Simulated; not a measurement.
Theory: DFT PBE, scalar-relativistic, plane waves, PAW. All cells share a 420 eV cutoff and Γ-centred k meshes spaced at most about 0.3 Å⁻¹ (2π included). No spin polarisation in the final relaxations.

All energies are static (0 K, no zero-point motion). All come from trial cells, and lower structures may exist.

Question: Order these relaxed structures of HfSn₃S₈ by energy, lowest first, with the energy over the lowest of them.
A.

```cif
data_structure
_symmetry_space_group_name_H-M 'R-3m:H'
_symmetry_Int_Tables_number 166
_cell_length_a 7.4701
_cell_length_b 7.4701
_cell_length_c 18.1438
_cell_angle_alpha 90.000
_cell_angle_beta 90.000
_cell_angle_gamma 120.000
_cell_volume 876.83
loop_
_atom_site_label
_atom_site_type_symbol
_atom_site_symmetry_multiplicity
_atom_site_Wyckoff_symbol
_atom_site_fract_x
_atom_site_fract_y
_atom_site_fract_z
_atom_site_occupancy
Hf1 Hf 3 b 0.33333 0.66667 0.16667 1
Sn1 Sn 9 e 0.50000 0.50000 0.00000 1
S1 S 6 c 0.33333 0.66667 0.41314 1
S2 S 18 h 0.49499 0.50501 0.25008 1
```

B.

```cif
data_structure
_symmetry_space_group_name_H-M 'P-3m1'
_symmetry_Int_Tables_number 164
_cell_length_a 3.6897
_cell_length_b 3.6897
_cell_length_c 27.2739
_cell_angle_alpha 90.000
_cell_angle_beta 90.000
_cell_angle_gamma 120.000
_cell_volume 321.56
loop_
_atom_site_label
_atom_site_type_symbol
_atom_site_symmetry_multiplicity
_atom_site_Wyckoff_symbol
_atom_site_fract_x
_atom_site_fract_y
_atom_site_fract_z
_atom_site_occupancy
Hf1 Hf 1 b 0.00000 0.00000 0.50000 1
Sn1 Sn 1 a 0.00000 0.00000 0.00000 1
Sn2 Sn 2 c 0.00000 0.00000 0.25159 1
S1 S 2 d 0.33333 0.66667 0.05436 1
S2 S 2 d 0.33333 0.66667 0.30595 1
S3 S 2 d 0.33333 0.66667 0.55240 1
S4 S 2 d 0.33333 0.66667 0.80277 1
```

Answer: B (0 meV/atom), A (56 meV/atom). Forms: B Hf and Sn ordered on cadmium iodide sites, P-3m1; A R-3m. Counting S atoms around Hf and Sn (those within 1.25 times the shortest such distance or 1.15 times the sum of covalent radii): B has Hf 6, Sn 6; A has Hf 6, Sn 6.

No dispersion correction is applied, so the spacing and binding between layers, chains or molecules are poorly described (P-3m1), and this can change margins and order among such cells. These runs have no spin–orbit coupling, which can matter for Hf. Cells relaxed within their symmetry can be saddle points. Some structure types and database cells were kept out of the candidates from the start, so a known form may be missing.

Cost: of two of the runs behind this (PBE cell relaxation; inputs of 12 atoms), the shorter took 34 s of wall time and the longer 3 min, on one thread of Intel Xeon 6975P-C (Granite Rapids). Launch command: `dft run input.yaml --threads 1 --pin off --max-ram 2560MiB --backend cpu --events-out ev --progress --plain --runs-dir out`. The hosts were shared, and the program was a development build.
